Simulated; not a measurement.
An input:

```yaml
crystal:
  lattice:
    - [0.0, 3.4984747387, 3.4984747387]
    - [3.4984747387, 0.0, 3.4984747387]
    - [3.4984747387, 3.4984747387, 0.0]
  atoms:
    - { symbol: Sb, position: [0.125, 0.125, 0.125] }
    - { symbol: Sb, position: [0.875, 0.875, 0.875] }
hamiltonian:
  xc: pbe
  pseudopotentials:
    kind: paw
    paw:
      Sb: "pseudopotentials/Sb.paw"
basis:
  ecutwfc: 420
  fft_grid_basis: typed
kpoints:
  mp_grid: { grid: [9, 9, 9], shift: [0, 0, 0] }
magnetization:
  spin_polarized: false
scf:
  occupations: { method: fermi_dirac, width: 0.1 }
  lower_state_search: "off"
output:
  stress: true
```

Output

```
Engine: dft, x86_64-unknown-linux-gnu
Pseudopotentials: kind: paw
Pseudopotential: Sb, paw, valence charge 15, recommended cutoff 420 eV (normal) 
Functional definition: PBE
  parameter kappa = 0.804
  parameter beta = 0.06672455060314922
  exchange = pbe_x(kappa = kappa, mu = beta*pi^2/3)
  correlation = pbe_c(beta = beta)
Crystal: 2 atoms, lattice volume = 85.638 Å³
Basis set: ecut = 420 eV, 1687 PW (Γ)
Bands: 19, of which v1, the nominal top of the filled ones, is band 15 counted from 1 (14 counted from 0)
Symmetry: 48 space group operations
Space group: Fd-3m (ITA 227), of the structure as read, at distance tolerance 4.4e-5 Å
k-points: 35 of 729
Non-local potential: Sb, projectors of the file, l = 0: 2, l = 1: 2, l = 2: 2, l = 3: 2
PAW form: soft (Blöchl's): semilocal exchange-correlation on the pseudo side does not see the compensation charge
PAW one-centre angular grid: Sb, 590 points (default); XC on 64 Gauss nodes
Initial density: superposition of atomic densities (neutral atoms: chi_scale 0, normalization atom), corrected by the library's trained network
Initial wavefunctions: pseudopotential atomic-orbital guess
Functional: x = pbe(κ = 0.804, μ = 0.2195149727645171), c = pbe(β = 0.06672455060314922)
SCF iter   1: F=—  HF=-12968.378700 eV  |F-HF|=—  |Δ(HF+E_count)|=         —  Δρ=8.36e-4  dr2=8.73e-4  ethr=1.77e-3  ⟨swp⟩=6.1  Hψ=3436  notcnv=0
SCF iter   2: F=—  HF=-12968.377976 eV  |F-HF|=—  |Δ(HF+E_count)|=   7.24e-4  Δρ=7.16e-4  dr2=2.46e-4  ethr=2.91e-6  ⟨swp⟩=2.4  Hψ=1542  notcnv=0
SCF iter   3: F=—  HF=-12968.377859 eV  |F-HF|=—  |Δ(HF+E_count)|=   1.17e-4  Δρ=1.11e-4  dr2=2.97e-5  ethr=8.20e-7  ⟨swp⟩=2.0  Hψ=1197  notcnv=0
SCF iter   4: F=—  HF=-12968.377861 eV  |F-HF|=—  |Δ(HF+E_count)|=   1.47e-6  Δρ=7.17e-5  dr2=5.39e-6  ethr=9.91e-8  ⟨swp⟩=2.0  Hψ=817  notcnv=0
SCF iter   5: F=—  HF=-12968.377859 eV  |F-HF|=—  |Δ(HF+E_count)|=   1.60e-6  Δρ=1.58e-5  dr2=2.15e-7  ethr=1.80e-8  ⟨swp⟩=2.3  Hψ=1170  notcnv=0
SCF iter   6: F=-12968.377859 eV  HF=-12968.377859 eV  |F-HF|=6.89e-10  |Δ(HF+E_count)|=   8.59e-8  Δρ=1.02e-6  dr2=7.74e-10  ethr=3.33e-10  ⟨swp⟩=5.0  Hψ=2570  notcnv=0
SCF 1 converged in 6 iterations: F = -12968.377859 eV  dr2 = 7.74e-10
SCF converged after 6 iterations
Free energy (F): -12968.377859 eV
Harris-Foulkes:  -12968.377859 eV  (|F-HF|=6.89e-10)
Internal energy: -12968.329307 eV  (E = F + TS)
E sigma→0 (E₀):  -12968.353583 eV
Entropy (-TS):   -0.048552 eV (-24.276 meV/atom)
Fermi energy:    5.803336 eV
--- Per-component energies (eV) ---
  E_band       = -457.566452
  E_kinetic    = 411.641501
  E_local      = -3952.387943  (includes V_loc(G=0)·N_el)
  E_nonlocal   = 722.877279
  E_hartree    = 1768.181772
  E_xc         = -275.421276
  E_vxc        = -190.320913  (∫ρ·V_xc dr)
  E_paw        = -9148.877062  (= ΣΔE_a)
  E_vpaw       = -985.740288  (= ΣTr[D̂ρ^β])
  E_aug_tail   = -0.000003  (compensation charges beyond the density's cutoff)
  E_ewald      = -2494.343575
  E_smearing   = -0.048552  (= −TS)
  E_closure    = 0.000000  (closes the sum)
  Σ components = -12968.377859   (vs F -12968.377859, Δ=0.00e0)
--- Stress (GPa, compression-positive) ---
       -0.046345      -0.000000      -0.000000
       -0.000000      -0.046345       0.000000
       -0.000000       0.000000      -0.046345
  P = ⅓ Tr σ = -0.0463 GPa (-0.463 kbar)
```

Command:

```sh
dft run input.yaml --threads 1 --pin off --max-ram 3584MiB --backend cpu --events-out ev --progress --plain --runs-dir out
```

On 1 thread of Intel(R) Xeon(R) Platinum 8259CL CPU @ 2.50GHz (Skylake/Cascade Lake) (shared host) this took about 4.7 s of wall time and 4.4 s of CPU time.
